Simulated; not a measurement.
Method: DFT PBE, scalar-relativistic, plane waves, PAW. Settings: cutoff 420 eV, Γ-centred meshes spaced at most about 0.3 Å⁻¹ (2π included), Gaussian smearing. No spin polarisation.

Temperature and zero-point effects are left out.

Question: Order these relaxed structures of Zn₅CdS₆ by energy, lowest first, with the energy over the lowest of them.
A.

```
Zn Cd S
1.0
     3.89365    0.00000    0.00000
    -1.94682    3.37200    0.00000
     0.00000    0.00000   19.27717
Zn Cd S
5 1 6
Cartesian
  0.0000 2.2480 19.1978
  0.0000 2.2480 12.9350
  1.9468 1.1240 3.0447
  1.9468 1.1240 9.8046
  1.9468 1.1240 16.0662
  0.0000 2.2480 6.4811
  0.0000 2.2480 2.2808
  0.0000 2.2480 9.0308
  0.0000 2.2480 15.2952
  1.9468 1.1240 5.3941
  1.9468 1.1240 12.1645
  1.9468 1.1240 18.4262
```

B.

```
Zn Cd S
1.0
     6.75848    0.00000    0.00000
    -3.37924    5.85302    0.00000
     0.00000    0.00000    6.38718
Zn Cd S
5 1 6
Cartesian
  4.4643 0.0000 6.3846
  1.1471 1.9868 6.3846
  -2.2322 3.8662 6.3846
  3.3792 1.9510 3.1960
  0.0000 3.9020 3.1960
  0.0000 0.0000 3.1982
  4.3619 0.0000 2.3566
  1.1983 2.0755 2.3566
  -2.1810 3.7775 2.3566
  0.0000 0.0000 5.7532
  3.3792 1.9510 5.5636
  0.0000 3.9020 5.5636
```

Answer: B (0 meV/atom), A (10 meV/atom). Forms: B P31m; A P3m1. Counting S atoms around Cd and Zn (those within 1.25 times the shortest such distance or 1.15 times the sum of covalent radii, 1.27 where that leaves under three): B has Zn 4, Cd 4; A has Zn 4, Cd 4. Both come from invented guesses. Shaken at random and relaxed again, A came back. Shaken at random and relaxed again, B came back.

Cells without such a test can be saddle points. Some types were kept out of the candidates beforehand, so the set may lack a known form.
